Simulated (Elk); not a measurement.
## Eigenvalues along a path: a virtual crystal with nuclear charges 21.81

```
cell (Å)
  -1.6051 1.6051 1.6051
  1.6051 -1.6051 1.6051
  1.6051 1.6051 -1.6051
atom  nuclear charge  fractional position
  1  21.81  0.0000 0.0000 0.0000
```

This is a prototype cell at a chosen volume, and whether it is the ground state is a separate question.

Computed with Elk 11.2.3 (with local patches); functional PBEsol, scalar-relativistic. Settings: a Γ-centred 17×17×17 k mesh, Fermi–Dirac smearing of 0.082 eV, R·Kmax = 7.5, lmax = 8, sphere radii Z=21.81 2.50 bohr, no spin polarisation. Methods: all-electron APW+lo with Dirac cores.

Fractional nuclear charges stand for the mean of neighbouring elements (virtual-crystal approximation).

Elk's basis wasn't converged run by run.

Path points, in fractions of the reciprocal vectors: Γ (0.000, 0.000, 0.000), H (0.500, -0.500, 0.500), N (0.000, 0.000, 0.500), P (0.250, 0.250, 0.250). The distance column jumps between branches of the path. Levels in eV from the Fermi level; bands 5 to 10, counted from the lowest band of the run. The gap is zero.

```
# k(1/Å) point b5 b6 b7 b8 b9 b10
0.000 Γ -5.99 1.19 1.19 1.19 3.15 3.15
0.196 - -5.81 1.18 1.18 1.26 2.98 3.22
0.391 - -5.29 1.15 1.15 1.47 2.49 3.40
0.587 - -4.48 1.14 1.14 1.76 1.80 3.62
0.783 - -3.52 0.91 1.25 1.25 2.23 3.86
0.979 - -2.58 0.06 1.52 1.52 2.73 4.12
1.174 - -1.94 -0.73 1.98 1.98 3.25 4.60
1.370 - -1.78 -1.39 2.61 2.61 3.76 5.55
1.566 - -1.96 -1.89 3.39 3.39 4.17 6.90
1.762 - -2.19 -2.19 4.16 4.16 4.44 8.27
1.957 H -2.29 -2.29 4.53 4.53 4.53 8.92
2.155 - -2.19 -2.19 4.05 4.13 4.55 8.71
2.353 - -1.93 -1.88 3.02 3.23 4.60 8.11
2.550 - -1.67 -1.37 1.94 2.39 4.68 7.23
2.748 - -1.70 -0.69 0.99 2.11 4.77 6.20
2.946 - -2.06 0.10 0.25 2.44 4.86 5.11
3.144 - -2.43 -0.21 0.92 2.94 4.09 4.91
3.341 N -2.57 -0.37 1.38 3.18 3.58 4.93
3.539 - -2.62 -0.30 1.05 3.16 3.53 4.67
3.737 - -2.91 -0.11 0.56 3.07 3.44 4.02
3.934 - -3.60 0.18 0.47 2.91 3.20 3.33
4.132 - -4.48 0.53 0.74 2.40 2.80 3.24
4.330 - -5.28 0.86 1.03 1.76 2.85 3.19
4.528 - -5.81 1.10 1.17 1.34 3.05 3.16
4.725 Γ -5.99 1.19 1.19 1.19 3.15 3.15
4.925 - -5.80 1.13 1.13 1.37 3.11 3.11
5.124 - -5.26 0.88 0.88 1.87 3.03 3.03
5.324 - -4.44 0.49 0.49 2.66 3.05 3.05
5.523 - -3.42 0.05 0.05 3.15 3.15 3.69
5.722 - -2.34 -0.31 -0.31 3.31 3.31 4.89
5.922 - -1.35 -0.55 -0.55 3.46 3.46 6.15
6.121 - -0.67 -0.63 -0.63 3.58 3.58 7.48
6.321 - -0.59 -0.59 -0.48 3.64 3.64 9.01
6.420 P -0.55 -0.55 -0.55 3.65 3.65 9.85
6.520 - -0.68 -0.49 -0.49 3.64 3.64 9.49
6.720 - -0.96 -0.40 -0.40 3.57 3.57 8.96
6.919 - -1.02 -0.41 -0.41 3.46 3.46 8.71
7.118 - -0.71 -0.60 -0.60 3.41 3.41 8.72
7.318 - -0.98 -0.98 0.05 3.51 3.51 8.87
7.517 - -1.45 -1.45 1.18 3.76 3.76 9.01
7.717 - -1.89 -1.89 2.57 4.10 4.10 9.04
7.916 - -2.18 -2.18 3.90 4.41 4.41 8.97
8.116 H -2.29 -2.29 4.53 4.53 4.53 8.92
9.811 P -0.55 -0.55 -0.55 3.65 3.65 9.85
9.908 - -0.62 -0.61 -0.44 3.64 3.65 9.20
10.104 - -1.04 -0.66 -0.10 3.53 3.63 7.90
10.300 - -1.66 -0.58 0.37 3.39 3.61 6.70
10.496 - -2.21 -0.47 0.90 3.27 3.59 5.68
10.691 - -2.53 -0.38 1.31 3.19 3.58 5.02
10.789 N -2.57 -0.37 1.38 3.18 3.58 4.93
```

The Elk run behind this took 20 s on one thread of Arm Neoverse N1. Launch command: `OMP_NUM_THREADS=1 elk`. The host was shared with other jobs.
